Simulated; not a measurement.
These are results of DFT PBE, scalar-relativistic, plane waves, PAW, and for the lanthanide a 4f-in-core norm-conserving potential, not measurements. Settings: cutoff 690 eV, Γ-centred meshes spaced at most about 0.3 Å⁻¹, and about 0.25 Å⁻¹ or finer for metals (2π included), Gaussian smearing. No spin polarisation.

Each guess is relaxed in cell and atoms at zero pressure, on a coarse mesh first where it starts far from rest and then on a converged one. The steps can't lower the symmetry of the start, but it can rise. Energies are static (0 K, no zero-point motion).

Two unrelaxed guesses for HoNb₂As₃:

A.

```
CELL_PARAMETERS angstrom
3.50319 0.00000 0.00000
0.00000 3.50319 0.00000
0.00000 0.00000 13.03608
ATOMIC_POSITIONS crystal
Ho 0.00000 0.00000 0.00000
Nb 0.50000 0.50000 0.86814
Nb 0.50000 0.50000 0.13186
As 0.00000 0.00000 0.66477
As 0.00000 0.00000 0.33523
As 0.50000 0.50000 0.50000
```

B.

```
CELL_PARAMETERS angstrom
4.10108 0.00000 0.00000
0.00000 4.10108 0.00000
0.00000 0.00000 8.42537
ATOMIC_POSITIONS crystal
Ho 0.00000 0.00000 0.24879
Nb 0.50000 0.00000 0.71165
Nb 0.00000 0.50000 0.71165
As 0.00000 0.00000 0.73436
As 0.50000 0.00000 0.38623
As 0.00000 0.50000 0.38623
```

Task: Do they relax into the same structure? If not, which is lower?

Result: No. A ends lower, by 86 meV/atom. A: P4/mmm at 26.7 Å³/atom → P4/mmm at 20.4 Å³/atom; B: P4mm at 23.6 Å³/atom → P4mm at 24.1 Å³/atom. Counting As atoms around Ho and Nb (those within 1.25 times the shortest such distance or 1.15 times the sum of covalent radii, 1.27 where that leaves under three; a plus sign parts nearer from farther groups), the end of A has Ho 2, Nb 1+4 and the end of B has Ho 5, Nb 3. End of A. Conventional cell: a = 3.658 Å, c = 9.128 Å. Ho is surrounded by 2 As at 2.92 Å, 8 Nb at 3.34 Å and 4 Ho at 3.66 Å; around Nb lie 1 As at 2.46 Å, 4 As at 2.71 Å and 4 Ho at 3.34 Å; As on a site of symmetry 4mm has 4 Nb at 2.71 Å, 1 Ho at 2.92 Å, 4 As at 3.07 Å and 1 As at 3.30 Å; 1 more site not described. End of B. Conventional cell: a = 3.938 Å, c = 9.338 Å. Ho has 5 As at 2.78–2.88 Å; Nb has 3 As at 2.63–2.69 Å and 4 Nb at 2.78 Å; As on a site of symmetry 4mm is surrounded by 4 Nb at 2.69 Å and 1 Ho at 2.78 Å; 1 more site not described.

Ends held by symmetry can be saddle points. Neither end is the lowest form computed: that has space group P6/mmm (No. 191) and lies 1 meV/atom below the better end. Some types were kept out of the candidates beforehand, so the set may lack a known form.

The lanthanide is trivalent by construction, without f bands, f moments or other valences.
